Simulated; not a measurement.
All numbers below come from DFT PBE, scalar-relativistic, plane waves, PAW. All cells share a 420 eV cutoff and Γ-centred k meshes spaced about 0.3 Å⁻¹ or finer (0.25 for metals, 2π included). No spin polarisation.

These are static total energies at zero pressure.

Two relaxed structures of AlC:

1.

```xyz
8
Lattice="3.0865 0.0000 0.0000 -1.5432 2.6730 0.0000 0.0000 0.0000 11.8981" Properties=species:S:1:pos:R:3 pbc="T T T"
Al    1.5432    0.8910    4.7347
Al    1.5432    0.8910    1.2143
Al    0.0000    1.7820   10.6838
Al    0.0000    1.7820    7.1634
C     0.0000    1.7820    3.6414
C     0.0000    1.7820    2.3076
C     1.5432    0.8910    9.5905
C     1.5432    0.8910    8.2566
```

2.

```xyz
4
Lattice="3.1067 0.0000 0.0000 -1.5534 2.6905 0.0000 0.0000 0.0000 5.8177" Properties=species:S:1:pos:R:3 pbc="T T T"
Al    1.5534    0.8968    4.0982
Al    0.0000    1.7937    1.7195
C     0.0000    0.0000    0.6720
C     0.0000    0.0000    5.1457
```

Problem. Which is lower in energy, and by how much?

Solution. Cell 2 is lower, by 60 meV/atom. Cell 1 has space group P6_3/mmc (No. 194), 12.3 Å³/atom and no gap on its mesh; cell 2 has space group P-3m1 (No. 164), 12.2 Å³/atom and no gap. Counting C atoms around Al (those within 1.25 times the shortest such distance or 1.15 times the sum of covalent radii, 1.27 where that leaves under three), cell 1 and cell 2 both have Al 3. Cell 1 and cell 2 both hold C–C pairs. Even the lower one lies +0.36 eV/atom against the reference forms of the elements (uncorrected), so neither is stable at this level. Both come from trial cells of a structure search, whose lowest cell (P1, 16.8 Å³/atom) lies 160 meV/atom below the lower of the two.

Trial moments fell under 0.15 μB along the way in P6_3/mmc and P-3m1; another start might hold them. With atoms moved at random, cell 2 came back. Cell 1 had no clear such test and can be a saddle point. Some structure types and database cells were kept out of the candidates from the start, so a known form may be missing.

Wall-clock times, where recorded: PBE single point (4 runs, 4 to 8 atoms), 4 to 8.9 s each on one thread; PBE cell relaxation (3 runs, 4 to 12 atoms), 20 s to 4.3 min each on 1 to 4 threads. They ran on Arm Neoverse V1. Launch command of the longest: `dft run input.yaml --threads 4 --pin off --max-ram 10240MiB --backend cpu --events-out ev --progress --plain --runs-dir out`. The times give a sense of scale, and aren't a controlled comparison. The hosts were shared, and the program was a development build.
